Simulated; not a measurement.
H started at a second open point in cubic perovskite BaTiO3, 41 atoms, charge +1

All numbers come from an electronic-structure code (PAW, plane waves, no spin–orbit coupling) at the single k point (¼, ¼, ¼) without its symmetry partners. The atoms were relaxed with PBEsol in a fixed cell; other functionals are single points on those atoms unless said otherwise. The valence top and gap of the host come from its small cell on a dense mesh, with the band extrema sought between the mesh points, lined up by the mean potential, PBEsol gap 1.81 eV, r²SCAN gap 2.22 eV. The charge correction uses an assumed dielectric constant of 300.

Relaxed structure:

```
Ba Ti O H
1.0
     7.94042    0.00000    0.00000
     0.00000    7.94042    0.00000
     0.00000    0.00000    7.94042
Ba Ti O H
8 8 24 1
Direct
  0.00380 0.00612 0.00142
  0.99815 0.00504 0.50257
  0.00282 0.50133 0.00155
  0.99800 0.50083 0.50292
  0.49674 0.00639 0.00384
  0.49210 0.01767 0.50516
  0.49688 0.50058 0.00442
  0.49058 0.48623 0.50597
  0.25065 0.25851 0.25581
  0.25009 0.25791 0.75902
  0.25833 0.75794 0.26354
  0.25745 0.75781 0.75819
  0.75400 0.26037 0.25743
  0.75338 0.25972 0.76042
  0.76184 0.76010 0.23361
  0.75369 0.75970 0.76053
  0.24250 0.24809 0.99728
  0.24224 0.24783 0.49650
  0.24890 0.74742 0.99517
  0.24120 0.74723 0.49673
  0.74416 0.24728 0.99591
  0.74335 0.24749 0.49503
  0.74142 0.74721 0.99826
  0.74167 0.74635 0.49703
  0.99242 0.24767 0.24794
  0.99134 0.24741 0.74877
  0.99218 0.74743 0.24740
  0.98634 0.74758 0.74688
  0.49058 0.24764 0.24802
  0.48952 0.24796 0.75077
  0.49771 0.74745 0.26438
  0.49312 0.74682 0.74177
  0.24492 0.99406 0.24927
  0.24334 0.99496 0.74821
  0.24452 0.49544 0.24920
  0.24252 0.49488 0.74837
  0.74615 0.99302 0.24551
  0.74196 0.99335 0.74966
  0.74543 0.49564 0.24655
  0.74249 0.49507 0.74943
  0.62226 0.74899 0.46274
```

Chemical potentials μ are those of reference phases of the elements at zero temperature by the same functional (the usual solids, diamond for C, grey Sn, and the molecules H2, N2, O2, F2, Cl2, Br2 and S8).

```
functional  E(defect) − E(host) − Σ nμ + q·E_VBM (eV)  monopole (eV)  alignment (eV)  formation energy at E_F = VBM (eV)  moment (μB)                       wall time, shared host
    PBEsol                                      -1.40           0.01           -0.04                               -1.43  0 (no spin)  38 s on 8 threads of EPYC 9R45 (relaxation)
```

Task: Estimate the formation energy and moment that r²SCAN gives on these atoms.

Result: -1.43 eV at E_F = VBM (-1.40 eV before the monopole term 0.01 eV and the alignment -0.04 eV), moment 0 (no spin).

Task: How does the monopole term follow by hand for this cubic cell?

Result: q²·α·e²/(4πε₀)/(2εL) with the Madelung constant α = 2.837 and e²/4πε₀ = 14.40 eV·Å: 1 × 2.837 × 14.40 / (2 × 300 × 7.940) = 0.01 eV.

r²SCAN one-electron levels near the gap (the ten most localised at most), from the host's valence top, not corrected for the charge's images:

```csv
level (eV),spin,filling,atoms sharing it,element of the atom with most weight
-0.26,both,2.00,17.7,spread
-0.23,both,2.00,20.4,spread
-0.17,both,2.00,14.9,spread
-0.16,both,2.00,15.9,spread
```

All elements are taken at their own reference at once; growth conditions shift these energies, within the limits that competing phases set.

The ideal cubic host may itself distort, and that gain is in these energies.

One k point and a cell of this size can leave errors of several tenths of an eV in such numbers.
